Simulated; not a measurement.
# Two states of HfVF₆

```yaml
crystal:
  lattice:
    - [0.09609, 4.12870, 3.83182]
    - [3.99538, 0.11156, 3.81635]
    - [4.01945, 4.13732, 0.08748]
  atoms:
    - { symbol: F, position: [0.23675, 0.23824, 0.76274] }
    - { symbol: F, position: [0.76202, 0.72205, 0.25929] }
    - { symbol: F, position: [0.74985, 0.24375, 0.25297] }
    - { symbol: F, position: [0.24447, 0.77000, 0.73808] }
    - { symbol: F, position: [0.23056, 0.77909, 0.23899] }
    - { symbol: F, position: [0.75384, 0.25237, 0.75314] }
    - { symbol: V, position: [0.49313, 0.50615, 0.50150] }
    - { symbol: Hf, position: [0.99567, 0.99105, 0.00658] }
```

The numbers come from plane-wave PAW DFT: PBEsol, with U_eff = 4.72 eV on V d (atomic projectors), 420 eV, 4×4×4 Γ-centred k points, tetrahedron occupations. Nothing was relaxed.

State A: no moments (no spin polarisation). State B: V7 up (collinear spin).

Which state is lower, and how do they differ?

State B is lower by 453.6 meV an atom at zero smearing.

```
state  free energy (meV/atom)  largest moment in a small sphere (μB)  net moment (μB/cell)  gap on mesh (eV)  pressure (GPa)  largest force (eV/Å)
    A                   453.6                                   0.00                  0.00             metal            14.0                  4.22
    B                     0.0                                   2.02                  3.00              3.34            16.1                  2.82
```

Origin: a strained cell with displaced atoms, so it need not be a known compound. Caveats: empty levels are not fully converged; atoms or cell far from equilibrium; forces and stress under tetrahedra may miss the slope of the energy; odd electron count without spin polarisation, so a magnetic state may lie lower; the k mesh is coarse if the cell is a metal.

Cost: of two timed runs behind this (inputs of 8 atoms), the shorter took 1.9 min of wall time and the longer 2.6 min, on one thread (processor not recorded). The program was a development build.
